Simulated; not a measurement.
PdRhC2:

```xyz
4
Lattice="3.3368 0.0000 0.0000 0.0000 3.3368 0.0000 0.0000 0.0000 4.6503" Properties=species:S:1:pos:R:3 pbc="T T T"
Pd    1.6684    1.6684    0.0000
Rh    0.0000    0.0000    2.3251
C     1.6684    1.6684    2.3251
C     0.0000    0.0000    0.0000
```

The cell was built by a generator and needn't be a form met in nature.

* Program: an electronic-structure code
* Task: single point
* Functional: PBE
* Potentials or basis: all-electron LAPW, scalar-relativistic
* Cutoff: 284 eV (chosen from the basis error)
* Basis error allowed: 0.001 eV/atom
* k mesh: 8 × 8 × 6
* Occupations: fermi-dirac, width 0.05 eV
* Spin: no spin polarisation

On this cell: pressure -31.3 GPa; largest force under 0.003 eV/Å; band gap on the k mesh none (metal or under the smearing width).

The same run follows on a disturbed copy (atoms moved at random, drawn with an rms of 0.05 Å):

```
Pd Rh C
1.0
     3.33684    0.00000    0.00000
     0.00000    3.33684    0.00000
     0.00000    0.00000    4.65027
Pd Rh C
1 1 2
Direct
  0.49779 0.50468 0.99963
  0.98747 0.00172 0.49084
  0.50606 0.50451 0.50807
  0.00185 0.99513 0.00152
```

Task: What changes?

Result: The energy (extrapolated to zero smearing) moves by -10.7 meV/atom; pressure -31.2 GPa; largest force 0.831 eV/Å; band gap on the k mesh none (metal or under the smearing width).

Forces on the atoms (eV/Å):
```
Pd  -0.109  0.131 -0.147
Rh  -0.509 -0.033 -0.657
C    0.465  0.018  0.370
C    0.152 -0.115  0.434
```

Stress tensor (GPa, compression positive):
```
-30.63   0.02   0.31
  0.02 -30.79  -0.11
  0.31  -0.11 -32.05
```

The energy falls, though the first cell shows no forces: that form is unstable against this distortion, unless noise or another electronic state is at work.

Caveats: the pressure on the cell as given is tens of GPa (some runs); the cell as given lies far from equilibrium (some runs).

Timing: of two timed runs behind this (PBE single point; inputs of 4 atoms), the shorter needed 27 s of wall time and the longer 2 min, on 2 threads of Intel Xeon Platinum 8375C (Ice Lake). Launch command: `dft run input.yaml --threads 2 --pin off --max-ram 6144MiB --backend cpu --events-out ev --progress --plain --runs-dir out`. The hosts were shared with other jobs. The program was a development build.
